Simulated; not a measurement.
Structures of Be3Ag: which is lowest?

Plane-wave DFT with scalar-relativistic PAW potentials, cutoff 420 eV, Γ-centred meshes chosen by cell and gap, Gaussian smearing with energies taken to zero width. Every cell was relaxed (cell and atoms) in a run of its own, within the symmetry of its start. Functional: PBE.

Relaxed structures (starts from databases or built by putting these elements on another compound's sites):
A. Pm-3n, 8 atoms in the computed cell, a = 4.410 Å; sites (symmetry × multiplicity) Be -4m.2 × 6, Ag m-3. × 2; start: built
B. P6_3/mmc, 8 atoms in the computed cell, a = 3.924 Å, c = 6.989 Å; sites (symmetry × multiplicity) Be -6m2 × 2 + 3m. × 4, Ag -6m2 × 2; start: built
C. Pm-3m, 4 atoms in the computed cell, a = 3.487 Å; sites (symmetry × multiplicity) Be 4/mm.m × 3, Ag m-3m × 1; start: built
D. R32, 8 atoms in the computed cell, a = 6.545 Å, c = 6.888 Å; sites (symmetry × multiplicity) Be .2 × 9 + .2 × 9, Ag 3. × 6; start: built

Task: Rank them by energy. Could pressure change the order?

Result:
| structure | group | E − E(lowest) (meV/atom) | V (Å³/atom) | gap on mesh (eV) |
| --- | --- | --- | --- | --- |
| D | R32 | 0.0 | 10.65 | 0.00 |
| C | Pm-3m | 38 | 10.60 | 0.00 |
| A | Pm-3n | 85 | 10.72 | 0.00 |
| B | P6_3/mmc | 155 | 11.65 | 0.00 |

D is lowest, 38 meV/atom under C. The two lowest differ in volume by under 3 %, too little for a first-order estimate of what pressure does to that pair (other pairs aren't weighed here); with rigid cells even 3 % in favour of the higher one would need about 19 GPa. Other structures may lie lower than all of these, and vibrations aren't counted.

Time and hardware: 4 timed runs behind this (PBE cell relaxation; inputs of 4 to 8 atoms) took 19 s to 3.7 min of wall time each, on one thread of Arm Neoverse V1. Launch command: `dft run input.yaml --threads 1 --pin off --max-ram 2560MiB --backend cpu --events-out ev --progress --plain --runs-dir out`. The hosts were shared with other jobs. The program was a development build.
